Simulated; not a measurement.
Method: DFT PBE, scalar-relativistic, plane waves, PAW. All cells share a 420 eV cutoff and Γ-centred k meshes spaced at most about 0.3 Å⁻¹ (about 0.25 or finer for metals, 2π included). No spin polarisation.

All energies are static (0 K, no zero-point motion).

Compare these two cells of Si2Br3, each relaxed at this level.

A.

```cif
data_structure
_symmetry_space_group_name_H-M 'R-3m:H'
_symmetry_Int_Tables_number 166
_cell_length_a 4.2649
_cell_length_b 4.2649
_cell_length_c 29.5265
_cell_angle_alpha 90.000
_cell_angle_beta 90.000
_cell_angle_gamma 120.000
_cell_volume 465.11
loop_
_atom_site_label
_atom_site_type_symbol
_atom_site_symmetry_multiplicity
_atom_site_Wyckoff_symbol
_atom_site_fract_x
_atom_site_fract_y
_atom_site_fract_z
_atom_site_occupancy
Si1 Si 6 c 0.66667 0.33333 0.72299 1
Br1 Br 3 a 0.00000 0.00000 0.00000 1
Br2 Br 6 c 0.33333 0.66667 0.90079 1
```

B.

```cif
data_structure
_symmetry_space_group_name_H-M 'P6/mmm'
_symmetry_Int_Tables_number 191
_cell_length_a 7.6104
_cell_length_b 7.6104
_cell_length_c 3.5669
_cell_angle_alpha 90.000
_cell_angle_beta 90.000
_cell_angle_gamma 120.000
_cell_volume 178.91
loop_
_atom_site_label
_atom_site_type_symbol
_atom_site_symmetry_multiplicity
_atom_site_Wyckoff_symbol
_atom_site_fract_x
_atom_site_fract_y
_atom_site_fract_z
_atom_site_occupancy
Si1 Si 2 d 0.33333 0.66667 0.50000 1
Br1 Br 3 f 0.50000 0.00000 0.00000 1
```

Question: Which form is favoured at zero pressure, and by what margin per atom?

Answer: They are level within the accuracy (3 meV/atom apart, with A the lower in these runs). A has space group R-3m (No. 166), 31.0 Å³/atom and no gap on its mesh; B has space group P6/mmm (No. 191), 35.8 Å³/atom and no gap. Even the lower one lies +0.13 eV/atom against the reference forms of the elements (uncorrected), so neither is stable at this level. In A, around Si lie 3 Br at 2.77 Å and 3 Br at 2.97 Å; Br on a site of symmetry -3m is surrounded by 6 Si at 2.97 Å; Br on a site of symmetry 3m has 3 Si at 2.77 Å. In B, Si is surrounded by 6 Br at 2.83 Å; Br is surrounded by 4 Si at 2.83 Å. Both come from invented guesses. The lowest form computed isn't among them: it has the corundum type, space group R-3c (No. 167), 27.7 Å³/atom and lies 65 meV/atom below the best shown.

The k mesh leaves some 4 meV/atom of noise in the energy of each metallic cell. Weakly bound directions are ill-defined at this level, which has no dispersion term (R-3m), and this can change margins and order among such cells. In R-3m, P6/mmm an odd number of electrons in the primitive cell allows no gap without spin; a larger cell or a magnetic state could open one. Cells relaxed within their symmetry can be saddle points. Some types were kept out of the candidates beforehand, so the set may lack a known form.
